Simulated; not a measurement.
**CsCl: a single-point run**

The task is a single-point run on CsCl. The structure is shown as the input types it. The cell is built on a prototype (NiAs type) and needn't be the phase found in nature.

Program: an electronic-structure code. Level of theory: density functional or hybrid calculation with the settings of its input, plane waves (as first typed). These are calculated values, not measurements.

2 further runs of the same task are left out: 2 that didn't finish.

### Step 1. The structure to begin with

It takes space group P6_3/mmc (No. 194, hexagonal). Conventional cell: a = 4.817 Å, b = 4.817 Å, c = 8.514 Å, α = 90.00°, β = 90.00°, γ = 120.00°. Around Cs (site symmetry -3m) lie 6 Cl at 3.50 Å. Around Cl (site symmetry -6m2) lie 6 Cs at 3.50 Å.

Coordinates:

```
Cs Cl
1.0
     4.81686    0.00000    0.00000
    -2.40843    4.17152    0.00000
     0.00000    0.00000    8.51361
Cs Cl
2 2
Direct
  0.00000 0.00000 0.00000
  0.00000 0.00000 0.50000
  0.33333 0.66667 0.25000
  0.66667 0.33333 0.75000
```

### Step 2. Input and run

Contents of input.yaml:

```yaml
crystal:
  lattice:
    - [4.8168567269, 0.0, 0.0]
    - [-2.4084283635, 4.1715202918, 0.0]
    - [0.0, 0.0, 8.5136106111]
  atoms:
    - { symbol: Cs, position: [0.0, 0.0, 0.0] }
    - { symbol: Cs, position: [0.0, 0.0, 0.5] }
    - { symbol: Cl, position: [0.3333333333, 0.6666666667, 0.25] }
    - { symbol: Cl, position: [0.6666666667, 0.3333333333, 0.75] }
kpoints:
  mp_grid: { grid: [6, 6, 2] }
hamiltonian:
  xc: pbe
scf:
  occupations: { method: fixed }
  n_extra_bands: 5
  max_iter: 96
output:
  forces: true
  stress: true
  eigenvalues: true
basis:
  ecutwfc: 120
```

Launch:

```console
$ dft run input.yaml --threads 4 --pin off --max-ram 3686MiB --backend cpu --events-out ev --progress --plain --runs-dir out
```

**Question.** How will this run end, and is anything wrong with its input?

This run ends as converged, with warnings (cutoff below recommended). Its log warns: «basis.ecutwfc = 120 eV is below the records' recommended 420 eV ...»

In the input, basis.ecutwfc is 120. With so few plane waves the basis is incomplete by a wide margin. The potentials' recommended cutoff is 420 eV.

The test: delete basis.ecutwfc (the default then holds).

Of two timed runs behind this (inputs of 4 atoms), the shorter took 0.31 s of wall time and the longer 0.99 s, on 4 threads of Arm Neoverse V2. Among them: PBE single point, 0.99 s. The hosts were shared with other jobs. The program was a development build.
